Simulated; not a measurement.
AgBr (rocksalt), relaxed with r2SCAN. The symmetry is Fm-3m (No. 225, cubic); a = 5.785 Å in the conventional setting, 24.21 Å³ an atom. Around Ag lie 6 Br at 2.89 Å; around Br lie 6 Ag at 2.89 Å.

The axes x, y and z are those of this cell:
```
CELL_PARAMETERS angstrom
0.00000 2.89273 2.89273
2.89273 0.00000 2.89273
2.89273 2.89273 0.00000
ATOMIC_POSITIONS crystal
Ag 0.00000 0.00000 0.00000
Br 0.50000 0.50000 0.50000
```

Unstrained: With PBE the valence top lies at L and the conduction bottom at Γ, 0.678 eV higher; the smallest vertical gap, at Γ, is 2.529 eV. With r2SCAN the valence top lies at L and the conduction bottom at Γ, 1.293 eV higher; the smallest vertical gap, at Γ, is 3.205 eV. HSE06 gives an indirect gap of 2.030 eV, from L to Γ; the least direct gap is 3.774 eV at Γ. Meshes: PBE 8×8×8, r2SCAN 8×8×8, HSE06 6×6×6. Strains are changes of length per length. After each strain the atoms were relaxed again with r2SCAN within the symmetry that the strain leaves, so tilts or polar shifts that break it weren't tested; points keep the names that they have in the unstrained zone. Calculated for a static, non-magnetic cell.

Problem. One strain changed the r2SCAN stress by xx -3.18, yy -3.18, zz -3.18 GPa (compression positive) and the gap by +0.041 eV (PBE), +0.018 eV (r2SCAN), +0.042 eV (HSE06). Which kind of strain was it, and roughly how large?

Solution. Isotropic +3.0 % on every length. The pattern of the stress gives the kind; the size needs the stiffness, so it is an estimate.

Problem. Apply epitaxial -1.0 % in the xy plane, free normal strain +1.05 %. How far does the gap move, against the unstrained cell?

Solution. PBE: the gap goes from 0.678 to 0.614 eV (-0.064 eV). r2SCAN: the gap goes from 1.293 to 1.227 eV (-0.066 eV). HSE06: the gap goes from 2.030 to 1.957 eV (-0.073 eV). The r2SCAN energy rises by 1.0 meV an atom.

Problem. Estimate what isotropic +1.5 % on every length does to the gap.

Solution. PBE: the gap goes from 0.678 to 0.695 eV (+0.017 eV). r2SCAN: the gap goes from 1.293 to 1.298 eV (+0.005 eV). HSE06: the gap goes from 2.030 to 2.048 eV (+0.018 eV). The r2SCAN energy rises by 6.6 meV an atom.

Problem. One strain changed the r2SCAN stress by xx -0.72, yy -0.72, zz -0.72, xy +0.36, xz +0.36, yz +0.36 GPa (compression positive) and the gap by -0.043 eV (PBE), -0.050 eV (r2SCAN), -0.053 eV (HSE06). Which kind of strain was it, and roughly how large?

Solution. Epitaxial +3.0 % in the plane normal to [111], free normal strain -4.37 %. The pattern of the stress gives the kind; the size needs the stiffness, so it is an estimate.

Problem. One strain changed the r2SCAN stress by xx +1.10, yy +0.55, zz +0.55 GPa (compression positive) and the gap by -0.049 eV (PBE), -0.048 eV (r2SCAN), -0.055 eV (HSE06). Which kind of strain was it, and roughly how large?

Solution. Uniaxial -1.5 % along x, other directions held. The pattern of the stress gives the kind; the size needs the stiffness, so it is an estimate.

The runs are scalar-relativistic, without spin-orbit coupling.

The meshes of the hybrids are coarse, so their gaps aren't converged to the digits shown.

Wall time of the runs with 2 atoms in the input: PBE single point (6 runs), 0.94 to 1.6 s each; r2SCAN single point (6 runs), 2.3 to 4.2 s each; HSE06 single point (6 runs), 46 to 59 s each. They ran on 2 threads (processor not recorded). Launch command: `dft run input.yaml --threads 2 --pin off --max-ram 2211MiB --backend cpu --events-out ev --progress --plain --runs-dir out`. The times give a sense of scale, and aren't a controlled comparison. The program was a development build.
